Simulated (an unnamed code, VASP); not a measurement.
**Na: VASP beside the unnamed code**

```
Na
1.0
     0.00000    3.21951    3.21951
     3.21951    0.00000    3.21951
     3.21951    3.21951    0.00000
Na
2
Cartesian
  0.0000 0.0000 0.0000
  1.6098 1.6098 1.6098
```

Alike in both runs: task relaxation of cell and atoms; functional PBE; k mesh 10 × 10 × 10; occupations fermi-dirac, width 0.03 eV; no spin polarisation.

```csv
,VASP,unnamed code
version,VASP 6.6.1,unnamed code
potentials or method,"VASP PAW PBE potentials, release 64 (Na_pv)","PAW with the unnamed code's earlier generated frozen-core files (soft_1), scalar-relativistic"
plane-wave cutoff (eV),600,420
valence electrons in the cell,14,18
```

```csv
,VASP,unnamed code,unnamed code less VASP
relaxed volume (Å³/atom),52.76,54.43,+1.667
relaxed cell length with the largest relative difference (Å),5.304,5.360,+0.0553
energy change over the relaxation (meV/atom),-148,-152,-3.1
```

The two sets of potentials don't hold the same shells in valence.

Caveats: the volume moved by over 15 % (VASP).

Run times:

- unnamed code: 26 s of wall time on 1 thread of an Arm Neoverse V1, started by `dft run input.yaml --threads 1 --pin off --max-ram 2048MiB --backend cpu --events-out ev --progress --plain --runs-dir out`.

Each time is that of a single run on a host shared with other jobs, which can slow it. The unnamed code's time covers its whole relaxation, of 10 steps. The unnamed code was a development build. These times show the scale of the cost.
